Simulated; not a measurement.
# Thickness series of a Cu/BN/Cu junction

How fast does the current through Cu/BN/Cu fall with each added layer? Both electrodes are Cu fcc(111); the barrier is BN zinc blende(111) (whole bilayers). In the first transport cell, after relaxation, the nearest pair of electrode and barrier is Cu–N at 1.99 Å, along the normal, at the lower face and Cu–B at 2.50 Å, at a slant, at the upper one. All share a net of side 2.567 Å, which strains the lower electrode by +0.0 % and the barrier by +0.0 %, against typed lattice constants near PBE's. The first steps treat the bulk electrodes alone.

Calculated with an electronic-structure code; PBE DFT, plane waves, PAW files, in the first sound run; inputs show where later runs differ.

## 1. The starting structure

Symmetry: Fm-3m, No. 225, cubic system. Conventional cell: a = 3.630 Å, b = 3.630 Å, c = 3.630 Å, α = 90.00°, β = 90.00°, γ = 90.00°. Nearest to Cu lie 12 Cu at 2.57 Å.

## 2. Layer spacing of the electrode

The electrode is held to the junction's net and relaxed along the normal; its spacing is used for the ideal lead layers.

File input.yaml:

```yaml
crystal:
  lattice:
    - [2.567, 0.0, 0.0]
    - [-1.2835, 2.2230872115, 0.0]
    - [0.0, 0.0, 6.2869974147]
  atoms:
    - { symbol: Cu, position: [0.0, 0.0, 0.0] }
    - { symbol: Cu, position: [0.3333333333, 0.6666666667, 0.3333333333] }
    - { symbol: Cu, position: [0.6666666667, 0.3333333333, 0.6666666667] }
kpoints:
  mp_grid: { grid: [18, 18, 5] }
scf:
  occupations: { method: fermi_dirac, width: 0.1 }
  max_iter: 150
hamiltonian:
  xc: pbe
relax:
  f_tol: 0.01
  max_steps: 40
  cell: { fix: [a, b, angles] }
```

Launch:

```console
> dft run input.yaml --threads 4 --pin off --max-ram 12288MiB --backend cpu --events-out ev --progress --plain --runs-dir out
```

Numbers of over 12 decimals in the logs are rounded to 6 here.

Output:

```text
Engine: dft, aarch64-unknown-linux-gnu
Pseudopotentials: kind: paw
Pseudopotential: Cu, paw, valence charge 19, recommended cutoff 420 eV (normal), Cu.paw
Functional definition: PBE
  parameter kappa = 0.804
  parameter beta = 0.066725
  exchange = pbe_x(kappa = kappa, mu = beta*pi^2/3)
  correlation = pbe_c(beta = beta)
Crystal: 3 atoms, lattice volume = 35.878 Å³
Basis set: ecut = 420 eV, 723 PW (Γ), exchange–correlation on 36×36×90 points (8 copies of the dense FFT grid, shifted against one another)
Bands: 35, of which v1, the nominal top of the filled ones, is band 29 counted from 1 (28 counted from 0)
Symmetry: 36 space group operations
Space group: R-3m (ITA 166), of the structure as read, at distance tolerance 3.3e-5 Å
k-points: 165 of 1620
Non-local potential: Cu, projectors of the file, l = 0: 3, l = 1: 2, l = 2: 3, l = 3: 1
PAW form: soft (Blöchl's): semilocal exchange-correlation on the pseudo side does not see the compensation charge
PAW one-centre angular grid: Cu, 590 points (default); XC on 64 Gauss nodes
Initial density: superposition of atomic densities (neutral atoms: chi_scale 0, normalization atom), corrected by the library's trained network
Initial wavefunctions: pseudopotential atomic-orbital guess
Functional: x = pbe(κ = 0.804, μ = 0.219515), c = pbe(β = 0.066725)
SCF iter   1: F=—  HF=-19875.537766 eV  |F-HF|=—  |Δ(HF+E_count)|=         —  Δρ=7.40e-4  dr2=5.03e-5  ethr=1.77e-3  ⟨swp⟩=5.1  Hψ=18777  notcnv=0  defer=60
preconditioner: auto → Kerker (q_TF=auto, 2.947 Å⁻¹)  [metal: Δε(μ)=0.026 eV  Ē_g=11.183 eV  σ=0.100 eV  W_gap=0.06  n_scr=10 (ndim 8)  ℏωp=35.6 eV  f_vac=0.000  D(μ)=0.91/eV (n_scr^D=4)]
SCF iter   2: F=—  HF=-19875.538172 eV  |F-HF|=—  |Δ(HF+E_count)|=   4.05e-4  Δρ=4.70e-4  dr2=2.92e-5  ethr=8.82e-8  ⟨swp⟩=3.1  Hψ=15104  notcnv=0  defer=62
SCF iter   3: F=—  HF=-19875.538219 eV  |F-HF|=—  |Δ(HF+E_count)|=   4.76e-5  Δρ=1.78e-4  dr2=3.69e-6  ethr=5.11e-8  ⟨swp⟩=2.0  Hψ=8313  notcnv=0  defer=62
SCF iter   4: F=—  HF=-19875.538221 eV  |F-HF|=—  |Δ(HF+E_count)|=   1.35e-6  Δρ=4.95e-5  dr2=5.03e-7  ethr=6.47e-9  ⟨swp⟩=2.1  Hψ=8509  notcnv=0  defer=62
iter 5 did not close the SCF: its close was put off for the readings that it lacked (scf_convergence_deferred on its scf_iter line)
SCF iter   5: F=-19875.538221 eV  HF=-19875.538221 eV  |F-HF|=8.15e-10  |Δ(HF+E_count)|=   2.88e-7  Δρ=1.40e-5  dr2=4.79e-8  ethr=8.83e-10  ⟨swp⟩=2.0  Hψ=8146  notcnv=0  defer=62
SCF iter   6: F=-19875.538221 eV  HF=-19875.538221 eV  |F-HF|=1.27e-10  |Δ(HF+E_count)|=   1.95e-8  Δρ=3.15e-6  dr2=2.46e-9  ethr=8.40e-11  ⟨swp⟩=2.3  Hψ=17912  notcnv=0
SCF 1 converged in 6 iterations: F = -19875.538221 eV  dr2 = 2.46e-9
  greatest PAW one-centre occupation: 1.000 electrons in one spin orbital (limit 2), on the Cu atom at site 2 (counted from 0), in its partial waves of l = 0
relax step   1: F+E_penalty+E_count = -19875.53822092 eV  Δ(F+E_penalty+E_count) = +0.000e0 eV  max|allowed force component| = 3.010e-27 eV/Å  Δτ_max = 0.0000 Å  P = -0.003 GPa  Ω = 35.878 Å³  fix = [a, b, alpha, beta, gamma]  reactions: a +0.056, b +0.056 GPa  (6 SCF iters, dr2 threshold 1.00e-7 eV, accepted)
Crystal: 3 atoms, lattice volume = 35.870 Å³
Initial density: handed on by an earlier stage of this run
Initial wavefunctions: those handed on with the density
iter 1 solved again at ethr=2.47e-9 eV; its pass at ethr=3.10e-3 eV (dr2=1.41e-6 eV) is discarded
SCF iter   1: F=—  HF=-19875.538223 eV  |F-HF|=—  |Δ(HF+E_count)|=         —  Δρ=8.13e-5  dr2=1.48e-6  ethr=2.47e-9  ⟨swp⟩=2.1  Hψ=23911  notcnv=0
preconditioner: auto → Kerker (q_TF=auto, 2.947 Å⁻¹)  [metal: Δε(μ)=0.027 eV  Ē_g=11.183 eV  σ=0.100 eV  W_gap=0.07  n_scr=10 (ndim 8)  ℏωp=35.6 eV  f_vac=0.000  D(μ)=0.91/eV (n_scr^D=4)]
SCF iter   2: F=—  HF=-19875.538231 eV  |F-HF|=—  |Δ(HF+E_count)|=   8.03e-6  Δρ=1.92e-5  dr2=1.05e-7  ethr=2.47e-9  ⟨swp⟩=2.2  Hψ=7637  notcnv=0
SCF iter   3: F=—  HF=-19875.538231 eV  |F-HF|=—  |Δ(HF+E_count)|=   4.83e-8  Δρ=1.36e-5  dr2=5.30e-8  ethr=1.84e-10  ⟨swp⟩=2.3  Hψ=8716  notcnv=0
iter 4 did not close the SCF: its close was put off for the readings that it lacked (scf_convergence_deferred on its scf_iter line)
SCF iter   4: F=-19875.538231 eV  HF=-19875.538231 eV  |F-HF|=1.77e-9  |Δ(HF+E_count)|=   7.61e-9  Δρ=2.83e-6  dr2=1.16e-9  ethr=9.30e-11  ⟨swp⟩=2.1  Hψ=7445  notcnv=0
iter 5 did not close the SCF: its close was put off for the readings that it lacked (scf_convergence_deferred on its scf_iter line)
SCF iter   5: F=-19875.538231 eV  HF=-19875.538231 eV  |F-HF|=7.28e-12  |Δ(HF+E_count)|=   2.79e-9  Δρ=5.33e-7  dr2=7.20e-11  ethr=2.04e-12  ⟨swp⟩=2.0  Hψ=10513  notcnv=0
SCF iter   6: F=-19875.538231 eV  HF=-19875.538231 eV  |F-HF|=3.64e-12  |Δ(HF+E_count)|=  2.55e-11  Δρ=1.23e-7  dr2=3.95e-12  ethr=1.00e-12  ⟨swp⟩=1.8  Hψ=13320  notcnv=0
SCF 2 converged in 6 iterations: F = -19875.538231 eV  dr2 = 3.95e-12
relax step   2: F+E_penalty+E_count = -19875.53823106 eV  Δ(F+E_penalty+E_count) = -1.014e-5 eV  max|allowed force component| = 1.007e-27 eV/Å  Δτ_max = 0.0000 Å  P = +0.026 GPa  Ω = 35.870 Å³  energy of the carried Pulay correction = +5.671e-6 eV  fix = [a, b, alpha, beta, gamma]  reactions: a +0.074, b +0.074 GPa  (6 SCF iters, dr2 threshold 3.66e-8 eV, accepted)
Crystal: 3 atoms, lattice volume = 35.860 Å³
iter 1 solved again at ethr=4.58e-9 eV; its pass at ethr=3.10e-3 eV (dr2=2.61e-6 eV) is discarded
SCF iter   1: F=—  HF=-19875.538233 eV  |F-HF|=—  |Δ(HF+E_count)|=         —  Δρ=1.10e-4  dr2=2.74e-6  ethr=4.58e-9  ⟨swp⟩=2.1  Hψ=23613  notcnv=0
preconditioner: auto → Kerker (q_TF=auto, 2.947 Å⁻¹)  [metal: Δε(μ)=0.029 eV  Ē_g=11.185 eV  σ=0.100 eV  W_gap=0.07  n_scr=10 (ndim 8)  ℏωp=35.6 eV  f_vac=0.000  D(μ)=0.91/eV (n_scr^D=4)]
SCF iter   2: F=—  HF=-19875.538241 eV  |F-HF|=—  |Δ(HF+E_count)|=   7.87e-6  Δρ=2.53e-5  dr2=1.88e-7  ethr=4.58e-9  ⟨swp⟩=2.2  Hψ=7833  notcnv=0
SCF iter   3: F=—  HF=-19875.538241 eV  |F-HF|=—  |Δ(HF+E_count)|=   8.35e-8  Δρ=1.80e-5  dr2=9.72e-8  ethr=3.30e-10  ⟨swp⟩=2.3  Hψ=8907  notcnv=0
iter 4 did not close the SCF: its close was put off for the readings that it lacked (scf_convergence_deferred on its scf_iter line)
SCF iter   4: F=-19875.538241 eV  HF=-19875.538241 eV  |F-HF|=2.99e-9  |Δ(HF+E_count)|=   1.49e-8  Δρ=3.98e-6  dr2=2.50e-9  ethr=1.70e-10  ⟨swp⟩=2.1  Hψ=7446  notcnv=0
iter 5 did not close the SCF: its close was put off for the readings that it lacked (scf_convergence_deferred on its scf_iter line)
SCF iter   5: F=-19875.538241 eV  HF=-19875.538241 eV  |F-HF|=1.46e-11  |Δ(HF+E_count)|=   4.65e-9  Δρ=8.49e-7  dr2=2.02e-10  ethr=4.39e-12  ⟨swp⟩=2.0  Hψ=10501  notcnv=0
SCF iter   6: F=-19875.538241 eV  HF=-19875.538241 eV  |F-HF|=3.64e-12  |Δ(HF+E_count)|=  4.73e-11  Δρ=2.03e-7  dr2=1.15e-11  ethr=1.00e-12  ⟨swp⟩=2.0  Hψ=15112  notcnv=0
SCF 3 converged in 6 iterations: F = -19875.538241 eV  dr2 = 1.15e-11
relax step   3: F+E_penalty+E_count = -19875.53824110 eV  Δ(F+E_penalty+E_count) = -1.004e-5 eV  max|allowed force component| = 8.975e-29 eV/Å  Δτ_max = 0.0000 Å  P = +0.066 GPa  Ω = 35.860 Å³  energy of the carried Pulay correction = +1.346e-5 eV  fix = [a, b, alpha, beta, gamma]  reactions: a +0.099, b +0.099 GPa  (6 SCF iters, dr2 threshold 1.23e-8 eV, accepted)
Initial wavefunctions: pseudopotential atomic-orbital guess (no wavefunctions were taken with the density)
iter 1 solved again at ethr=6.52e-10 eV; its pass at ethr=3.10e-3 eV (dr2=3.71e-7 eV) is discarded
SCF iter   1: F=—  HF=-19875.538219 eV  |F-HF|=—  |Δ(HF+E_count)|=         —  Δρ=1.58e-6  dr2=1.31e-10  ethr=6.52e-10  ⟨swp⟩=4.2  Hψ=39779  notcnv=0
preconditioner: auto → Kerker (q_TF=auto, 2.947 Å⁻¹)  [metal: Δε(μ)=0.028 eV  Ē_g=11.186 eV  σ=0.100 eV  W_gap=0.07  n_scr=10 (ndim 8)  ℏωp=35.6 eV  f_vac=0.000  D(μ)=0.91/eV (n_scr^D=4)]
SCF iter   2: F=—  HF=-19875.538227 eV  |F-HF|=—  |Δ(HF+E_count)|=   8.22e-6  Δρ=1.49e-6  dr2=4.68e-10  ethr=1.00e-12  ⟨swp⟩=2.1  Hψ=10686  notcnv=0
SCF iter   3: F=—  HF=-19875.538227 eV  |F-HF|=—  |Δ(HF+E_count)|=  1.09e-11  Δρ=5.49e-7  dr2=6.18e-11  ethr=1.00e-12  ⟨swp⟩=1.0  Hψ=5775  notcnv=0
iter 4 did not close the SCF: its close was put off for the readings that it lacked (scf_convergence_deferred on its scf_iter line)
SCF iter   4: F=-19875.538227 eV  HF=-19875.538227 eV  |F-HF|=7.28e-12  |Δ(HF+E_count)|=  1.82e-11  Δρ=1.61e-7  dr2=5.41e-12  ethr=1.00e-12  ⟨swp⟩=1.0  Hψ=5775  notcnv=0
iter 5 did not close the SCF: its close was put off for the readings that it lacked (scf_convergence_deferred on its scf_iter line)
SCF iter   5: F=-19875.538227 eV  HF=-19875.538227 eV  |F-HF|=3.64e-12  |Δ(HF+E_count)|=    0.00e0  Δρ=4.92e-8  dr2=5.90e-13  ethr=1.00e-12  ⟨swp⟩=1.0  Hψ=5775  notcnv=0
iter 6 did not close the SCF: its close was put off for the readings that it lacked (scf_convergence_deferred on its scf_iter line)
SCF iter   6: F=-19875.538227 eV  HF=-19875.538227 eV  |F-HF|=7.28e-12  |Δ(HF+E_count)|=  3.64e-12  Δρ=1.15e-8  dr2=3.75e-14  ethr=1.00e-12  ⟨swp⟩=1.0  Hψ=5775  notcnv=0
iter 7 did not close the SCF: its close was put off for the readings that it lacked (scf_convergence_deferred on its scf_iter line)
SCF iter   7: F=-19875.538227 eV  HF=-19875.538227 eV  |F-HF|=3.64e-12  |Δ(HF+E_count)|=  3.64e-12  Δρ=1.42e-9  dr2=4.97e-16  ethr=1.00e-12  ⟨swp⟩=1.0  Hψ=5775  notcnv=0
SCF iter   8: F=-19875.538227 eV  HF=-19875.538227 eV  |F-HF|=3.64e-12  |Δ(HF+E_count)|=  3.64e-12  Δρ=4.09e-10  dr2=2.20e-17  ethr=1.00e-12  ⟨swp⟩=2.1  Hψ=15113  notcnv=0
SCF 4 converged in 8 iterations: F = -19875.538227 eV  dr2 = 2.20e-17
relax step   4: F+E_penalty+E_count = -19875.53822726 eV  Δ(F+E_penalty+E_count) = +1.384e-5 eV  max|allowed force component| = 4.926e-29 eV/Å  Δτ_max = 0.0000 Å  P = +0.067 GPa  Ω = 35.860 Å³  fix = [a, b, alpha, beta, gamma]  reactions: a +0.100, b +0.100 GPa  stress off target by 1.08e-3 GPa on what of the cell is left free  SCF on the basis re-selected at this cell (its energy is not comparable with the rows above)  (8 SCF iters)
basis re-selected at this cell: Δ(F+E_penalty+E_count) = +1.384e-5 eV, ΔP = +0.001 GPa vs the last step (what re-selecting the basis moved, of the pressure what is left beyond the Pulay correction that the steps carried, after the strain that the cell walked since its last selection, with what the two solves' SCF thresholds leave and, on support functions, any second-order correction that the steps lacked; it is no m [...]
SCF converged after 8 iterations
Free energy (F): -19875.538227 eV
Harris-Foulkes:  -19875.538227 eV  (|F-HF|=3.64e-12)
Internal energy: -19875.508208 eV  (E = F + TS)
E sigma→0 (E₀):  -19875.523218 eV
Entropy (-TS):   -0.030019 eV (-10.006 meV/atom)
Fermi energy:    16.528495 eV
--- Per-component energies (eV) ---
  E_band       = -1090.869654
  E_kinetic    = 899.393562
  E_local      = -12217.355679  (includes V_loc(G=0)·N_el)
  E_nonlocal   = 1169.646173
  E_hartree    = 5379.884713
  E_xc         = -268.458861
  E_vxc        = -346.425681  (∫ρ·V_xc dr)
  E_paw        = -4988.833286  (= ΣΔE_a)
  E_vpaw       = -1355.898184  (= ΣTr[D̂ρ^β])
  E_aug_tail   = 0.000731  (compensation charges beyond the density's cutoff)
  E_ewald      = -9849.785562
  E_smearing   = -0.030019  (= −TS)
  E_closure    = -0.000000  (closes the sum)
  Σ components = -19875.538227   (vs F -19875.538227, Δ=0.00e0)
--- Forces (eV/Å), atoms counted from 1 ---
  atom   1  Cu     0.00000000    -0.00000000     0.00000000
  atom   2  Cu     0.00000000    -0.00000000     0.00000000
  atom   3  Cu    -0.00000000    -0.00000000     0.00000000
  max |Σ_I F_I| component: 5.60e-29 eV/Å
--- Stress (GPa, compression-positive) ---
        0.099756       0.000000       0.000000
       -0.000000       0.099756      -0.000000
        0.000000      -0.000000       0.001082
  P = ⅓ Tr σ = 0.0669 GPa (0.669 kbar)
--- Relaxed structure (3 steps of the walk, 3 accepted, 1 SCFs on fresh bases) ---
  F+E_penalty+E_count = -19875.53822726 eV   max|allowed force component| = 4.926e-29 eV/Å   (the final SCF, on the basis selected at the relaxed cell)
  cell:  # Å, volume = 35.8600 Å³
    - [2.567000, 0, 0]
    - [-1.283500, 2.223087, 0]
    - [0, 0, 6.283883]
  atoms:
    - { symbol: Cu, position: [0, 0, 0] }
    - { symbol: Cu, position: [0.333333, 0.666667, 0.333333] }
    - { symbol: Cu, position: [0.666667, 0.333333, 0.666667] }
```

The job ended after 7.5 s (4 threads of Arm Neoverse V2, shared host; peak memory 0.45 GiB; 27 s of CPU time).

Little changed from the start: no atom moved by 0.005 Å and no cell edge by 0.1 %.

Numbers from this step:

```
free energy  : -19875.5382 eV
Fermi energy : 16.53 eV
pressure     : 0.06686 GPa
```

[end of part 1 of 6]

[Logs are printed without paths, hosts, clocks, repeated set-up lines and the standing remarks that a program may print on its own settings, such as how far it seeks lower states.]

[Hosts, paths, dates, database ids (printed as entryN), source tags and the programs' standing remarks are cut or masked in the printed files.]
